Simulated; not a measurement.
Set up this calculation, as the native input.

* Task: relaxation of cell and atoms
* Functional: PBEsol
* Potentials or basis: built-in PAW
* Cutoff: 420 eV (not typed: the program's choice for these potentials)
* k mesh: 10 × 10 × 10
* Occupations: fermi-dirac, width 0.05 eV
* Spin: no spin polarisation
* Target pressure: 10 GPa
* Target pressure (GPa): 10

The system is BIr.

```
B Ir
1.0
     2.73593    0.00000    0.00000
     0.00000    2.73593    0.00000
     0.00000    0.00000    2.73593
B Ir
1 1
Direct
  0.50000 0.50000 0.50000
  0.00000 0.00000 0.00000
```

The cell was built by a generator and needn't be a form met in nature.

The input as run:

input.yaml

```yaml
crystal:
  lattice:
    - [2.73593, 0.0, 0.0]
    - [0.0, 2.73593, 0.0]
    - [0.0, 0.0, 2.73593]
  atoms:
    - { symbol: B, position: [0.5, 0.5, 0.5] }
    - { symbol: Ir, position: [0.0, 0.0, 0.0] }
hamiltonian:
  xc: pbesol
  pseudopotentials: { kind: paw }
kpoints:
  mp_grid: { grid: [10, 10, 10] }
scf:
  occupations: { method: fermi_dirac, width: 0.05 }
output:
  forces: true
  stress: true
  eigenvalues: true
relax:
  f_tol: 0.01
  max_steps: 40
  cell: { stress_tol: 0.05, p_target: 10.0 }
```

Potentials or basis: built-in PAW.

Launch:

```bash
$ dft run input.yaml --threads 2 --pin off --max-ram 5632MiB --backend cpu --events-out ev --progress --plain --runs-dir out
```

It gave:

```yaml
Relaxed_volume: 9.74 Å³/atom
Relaxed_cell: a = 2.691 Å, b = 2.691 Å, c = 2.691 Å, α = 90.00°, β = 90.00°, γ = 90.00°
Space_group_after_relaxing_to_0.05_Å: Pm-3m (No. 221)
Energy_change_on_relaxing_the_enthalpy_is_what_falls: +1.2 meV/atom
Ionic_steps: 5
Pressure_after_relaxing: 10.0 GPa
Band_gap_on_the_k_mesh: none (metal or under the smearing width)
```

Caveat: the plane-wave basis is chosen anew once the cell has moved, so the energies of steps on either side of that aren't comparable; the PAW data sets come from PBE, with cores solved anew for the run's functional, which leaves a small shift of forces and pressure.

Run time: 2.8 s on 2 threads of Arm Neoverse V2, on a shared host, peak memory 0.3 GiB.
